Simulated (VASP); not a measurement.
A run of VASP 6.6.1:

The input INCAR:

```
SYSTEM = Mg2Si
  PREC = Accurate
  ENCUT = 520
  EDIFF = 1E-7
  ISMEAR = 0
  SIGMA = 0.03
  LREAL = .False.
  LASPH = .True.
  NELM = 120
  ALGO = Fast
  ISIF = 2
  LWAVE = .False.
  LCHARG = .False.
  LDIPOL = .True.
  IDIPOL = 3
  DIPOL = 0.5 0.5 0.500
  GGA = PS
  IBRION = 2
  NSW = 90
  EDIFFG = -0.01
  KPAR = 4
```

Contents of KPOINTS:

```
Automatic mesh
0
Gamma
  7 7 1
  0 0 0
```

The input POSCAR:

```
Mg2Si
1.0
    4.4718705400      0.0000000000      0.0000000000
   -2.2359353200      3.8727534900      0.0000000000
    0.0000000000      0.0000000000     30.4306792200
Mg Si
10 5
Direct
    0.0000000000      0.0000000000      0.2300310100
    0.3333330000      0.6666670000      0.2900237600
    0.6666670000      0.3333330000      0.3500165000
    0.0000000000      0.0000000000      0.4100092400
    0.3333330000      0.6666670000      0.4700019900
    0.6666670000      0.3333330000      0.5299947300
    0.0000000000      0.0000000000      0.5899907600
    0.3333330000      0.6666670000      0.6499835000
    0.6666670000      0.3333330000      0.7099762400
    1.0000000000      1.0000000000      0.7699689900
    0.6666670000      0.3333330000      0.2600257400
    0.3333330000      0.6666670000      0.3800145100
    0.0000000000      0.0000000000      0.5000000000
    0.6666670000      0.3333330000      0.6199854900
    0.3333330000      0.6666670000      0.7399709700
```

Potentials or basis: VASP PAW PBE potentials, release 64 (Mg, Si).

The run is started by

```console
$ cat potpaw_PBE.64/Mg/POTCAR potpaw_PBE.64/Si/POTCAR > POTCAR
$ mpirun -np 4 vasp_std > vasp.out
```

Hardware: 4 MPI ranks on AMD EPYC 7R43 64-Core Processor (Zen 3), with other jobs on the host.

Task: How long does it take, and how much memory?

Result: Run time: 28 min on 4 MPI ranks on AMD EPYC 7R43 64-Core Processor (Zen 3), with other jobs on the host, peak memory 0.72 GiB a rank. Counts: scf iterations 212, k points 8, ion steps 19.
